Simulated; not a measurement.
**PbF2: the band gap up the ladder of functionals**

The task here is to estimate one member of a computed series from the others.

The runs shown are made with an electronic-structure code. PAW datasets, plane waves. Values at 0 K without nuclear motion; spin polarisation is off, and the phase may be a hypothetical one.

### Starting point

The cell was relaxed beforehand with r2SCAN.

The sheet's in-plane cell has a = 3.698 Å, b = 3.698 Å (γ = 120.0°), and its outermost atoms lie 2.53 Å apart along the normal. Around Pb lie 6 F at 2.48 Å; around F lie 3 Pb at 2.48 Å and 1 F at 2.53 Å.

Structure file:

```cif
data_structure
_symmetry_space_group_name_H-M 'P 1'
_symmetry_Int_Tables_number 1
_cell_length_a 3.6983
_cell_length_b 3.6983
_cell_length_c 28.7927
_cell_angle_alpha 90.000
_cell_angle_beta 90.000
_cell_angle_gamma 120.000
_cell_volume 341.05
loop_
_atom_site_label
_atom_site_type_symbol
_atom_site_fract_x
_atom_site_fract_y
_atom_site_fract_z
_atom_site_occupancy
Pb1 Pb 0.33333 0.66667 0.31258 1
F1 F 0.66667 0.33333 0.35655 1
F2 F 0.66667 0.33333 0.26861 1
```
Periodic in the plane only; c spans the vacuum.

Set-up of the first run:

File input.yaml:

```yaml
crystal:
  lattice:
    - [3.698320446, 0.0, 0.0]
    - [-1.849160223, 3.2028394576, 0.0]
    - [0.0, 0.0, 28.7927484016]
  atoms:
    - { symbol: Pb, position: [0.3333333333, 0.6666666667, 0.3125787047] }
    - { symbol: F, position: [0.6666666667, 0.3333333333, 0.3565512384] }
    - { symbol: F, position: [0.6666666667, 0.3333333333, 0.268606171] }
  periodic: [true, true, false]
kpoints:
  mp_grid: { grid: [12, 12, 1] }
  band_path:
    path:
      - [0, 0, 0]
      - [0.5, 0, 0]
      - [0.3333333333333, 0.3333333333333, 0]
      - [0, 0, 0]
    npoints: 10
hamiltonian:
  xc: pbe
scf:
  occupations: { method: fermi_dirac, width: 0.02 }
  n_extra_bands: 4
output:
  forces: true
  stress: true
  eigenvalues: true
  write_density: true
  write_potential: true
  elf: true
  volumetric_format: npy
```

Command:

```sh
$ dft run input.yaml --threads 2 --pin off --max-ram 29491MiB --backend cpu --events-out ev --progress --plain --runs-dir out
```

Steps of the session up to this table: PBE bands along the symmetry lines; r2SCAN at the same geometry; HSE06; PBE+SOC at the same geometry; PBE0 at the same geometry; Single point with LDA; Single point with HSE06+SOC; Hartree-Fock at the same geometry; r2SCAN0 at the same geometry.

One of the session's tables, all rows but one given; the rest of the session is left out.

```
       level  gap (eV)
         PBE         ?
      r2SCAN      3.88
       HSE06      4.63
     PBE+SOC      3.28
        PBE0      5.35
         LDA      3.44
   HSE06+SOC      4.35
Hartree-Fock     10.98
     r2SCAN0      5.60
```

Q: Estimate the row for PBE from the others.

As computed: gap (eV): 3.54. In the column «gap (eV)» it lies between LDA (3.44) and r2SCAN (3.88).

Meshes: PBE 12×12×1, r2SCAN 12×12×1, HSE06 6×6×1, PBE+SOC 12×12×1, PBE0 6×6×1, LDA 12×12×1, HSE06+SOC 6×6×1, Hartree-Fock 6×6×1, r2SCAN0 6×6×1

In words: The gap runs from 3.28 eV (PBE+SOC) to 10.98 eV (Hartree-Fock). PBE reaches 76 % of the HSE06 value, and r2SCAN 84 %. PBE0 lies 0.72 eV above HSE06, which differs from it by screening the long-range exchange.

Limits of these values: Warnings in the runs' records: xc potential rough in thin density, stress exchange threshold loose, stress scf threshold loose.

Timing: 9 timed runs behind this (inputs of 3 atoms) took 6.1 to 84 s of wall time each (median 25 s), on 2 threads of AMD EPYC 7R13 (Zen 3), plus one NVIDIA H100 GPU for 6 of the runs. For example: LDA single point, 6.1 s on 2 threads; PBE band structure, 8.5 s on 2 threads; r2SCAN single point, 14 s on 2 threads; HSE06 single point, 25 s on one NVIDIA H100 GPU, with 2 threads; PBE0 single point, 37 s on one NVIDIA H100 GPU, with 2 threads; r2SCAN0 single point, 68 s on one NVIDIA H100 GPU, with 2 threads. The times give a sense of scale, and aren't a controlled comparison. The hosts were shared, and the program was a development build.
